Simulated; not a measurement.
# Chalcopyrite alloy of ZnSiP2 and CdSiP2 (2 of 4 Zn sites exchanged), 16 atoms with displaced atoms

A calculation with the program (PAW, plane waves); the settings stand in the input.

Input:

```yaml
crystal:
  lattice:
    - [5.516066, -0.000029, -0.000011]
    - [-0.000029, 5.516066, -0.000011]
    - [-0.000020, -0.000020, 10.476232]
  atoms:
    - { symbol: Zn, position: [0.023150, 0.001529, 0.991511] }
    - { symbol: Zn, position: [0.479404, 0.017483, 0.747004] }
    - { symbol: Cd, position: [0.958019, 0.492754, 0.227640] }
    - { symbol: Cd, position: [0.498242, 0.516853, 0.490200] }
    - { symbol: Si, position: [0.976712, 0.999944, 0.510246] }
    - { symbol: Si, position: [0.496539, 0.009816, 0.263334] }
    - { symbol: Si, position: [0.519300, 0.477447, 0.001728] }
    - { symbol: Si, position: [0.996197, 0.484482, 0.750229] }
    - { symbol: P, position: [0.292862, 0.255015, 0.116566] }
    - { symbol: P, position: [0.216081, 0.257419, 0.626415] }
    - { symbol: P, position: [0.728532, 0.745797, 0.123958] }
    - { symbol: P, position: [0.720930, 0.236511, 0.380825] }
    - { symbol: P, position: [0.269699, 0.772699, 0.368455] }
    - { symbol: P, position: [0.244915, 0.715696, 0.884596] }
    - { symbol: P, position: [0.777475, 0.747951, 0.615280] }
    - { symbol: P, position: [0.769266, 0.293459, 0.885989] }
kpoints:
  mp_grid: { grid: [2, 2, 2], shift: [0.5, 0.5, 0.5] }
hamiltonian:
  xc: pbesol
scf:
  occupations: { method: fermi_dirac, width: 0.01 }
  max_iter: 2
output:
  forces: true
  eigenvalues: true
  stress: true
```

Command:

```sh
dft run in.yaml --threads 8 --pin off --max-ram 13300MiB --runs-dir r --events-out ev --progress --plain
```

The end of the output:

```
PAW frozen core: Cd, regenerated for the run's functional, and the local potential with it (the file was generated under x = pbe(κ = 0.804, μ = 0.2195149727645171), c = pbe(β = 0.06672455060314922))
PAW frozen core: Si, regenerated for the run's functional, and the local potential with it (the file was generated under x = pbe(κ = 0.804, μ = 0.2195149727645171), c = pbe(β = 0.06672455060314922))
PAW frozen core: P, regenerated for the run's functional, and the local potential with it (the file was generated under x = pbe(κ = 0.804, μ = 0.2195149727645171), c = pbe(β = 0.06672455060314922))
PAW one-centre angular grid: Zn, 590 points (default); XC on 64 Gauss nodes
PAW one-centre angular grid: Cd, 590 points (default); XC on 64 Gauss nodes
PAW one-centre angular grid: Si, 110 points (default); XC on 64 Gauss nodes
PAW one-centre angular grid: P, 110 points (default); XC on 64 Gauss nodes
Initial density: superposition of atomic densities (neutral atoms: chi_scale 0, normalization atom), corrected by the library's trained network
Initial wavefunctions: pseudopotential atomic-orbital guess
Functional: x = pbesol(κ = 0.804, μ = 0.12345679012345678), c = pbesol(β = 0.046)
SCF iter   1: F=—  HF=-31337.147396 eV  |F-HF|=—  |Δ(HF+E_count)|=         —  Δρ=4.33e-3  dr2=6.90e-2  ethr=1.77e-3  ⟨swp⟩=10.2  Hψ=3697  notcnv=0
preconditioner: auto → Resta (q_TF=auto, 2.318 Å⁻¹)  ε∞=6.0  [insulator: Δε(μ)=1.845 eV  Ē_g=9.486 eV  σ=0.010 eV  W_gap=1.00  n_scr=58 (ndim 8)  ℏωp=21.2 eV  f_vac=0.001  D(μ)=0.00/eV (n_scr^D=0)  ε∞_Penn≈6.0]
SCF iter   2: F=—  HF=-31337.131521 eV  |F-HF|=—  |Δ(HF+E_count)|=   1.59e-2  Δρ=1.71e-3  dr2=1.42e-2  ethr=5.75e-5  ⟨swp⟩=7.2  Hψ=1871  notcnv=0
Error: did not converge after 2 iterations: dr2 = 1.42e-2 (threshold 1.00e-7), under the density mixer `msr1`, which `scf.mixing.algorithm: auto` chose by the deck's other keys (type `scf.mixing.algorithm: msr1` to keep it); raise `scf.max_iter`, which need not help a stalled SCF, or adjust the mixing (`scf.mixing`) or, under a smearing, its width (`scf.occupations.width`, in either direction: ano
```

No converged result was reached.

The PBEsol single point behind this (16 atoms in its input) lasted 1.1 s of wall time on 8 threads of Intel Xeon Platinum 8488C. The host was shared, so the time is rough. The program was a development build.
